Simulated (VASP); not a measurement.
MoP: single point with PBE

Crystal: MoP.

```
CELL_PARAMETERS angstrom
3.51880 0.00000 0.00000
0.00000 3.51880 0.00000
0.00000 0.00000 2.54139
ATOMIC_POSITIONS crystal
Mo 0.50000 0.50000 0.50000
P 0.00000 0.00000 0.50000
```

The cell was built by a generator and needn't be a form met in nature.

```json
{
 "Program": "VASP 6.6.1",
 "Task": "single point",
 "Functional": "PBE",
 "Potentials or basis": "VASP PAW PBE potentials, release 64 (Mo_sv, P)",
 "Cutoff": "520 eV",
 "k mesh": "8 × 8 × 10",
 "Occupations": "fermi-dirac, width 0.05 eV",
 "Spin": "no spin polarisation",
 "Further INCAR settings": "ALGO = Normal; EDIFF = 1e-07; NBANDS = 16"
}
```

```yaml
Pressure: 0.0 GPa
Band_gap_on_the_k_mesh: none (metal or under the smearing width)
```

Stress tensor (GPa, compression positive):
```
 0.03  0.00  0.00
 0.00  0.03  0.00
 0.00  0.00 -0.13
```

Levels at points of the mesh, in eV from the Fermi level:
```tsv
k point	band 8	band 9	band 10	band 11	band 12	band 13
(0.00, 0.00, 0.00)	-2.15	-2.15	-1.62	2.44	2.44	2.73
(0.50, 0.00, 0.00)	-3.74	0.35	1.50	2.55	3.58	6.05
(0.50, 0.50, 0.00)	-3.65	0.66	1.17	1.39	1.99	1.99
(0.00, 0.00, 0.50)	-2.50	-2.12	-0.66	0.63	0.63	4.54
(0.50, 0.00, 0.50)	-3.49	-2.07	-0.32	1.17	1.19	6.80
(0.50, 0.50, 0.50)	-4.09	-1.71	-1.71	1.33	1.94	3.47
```

Run time: 32 s on 1 thread of Intel(R) Xeon(R) Platinum 8488C (Sapphire Rapids) (shared host), peak memory 0.17 GiB.
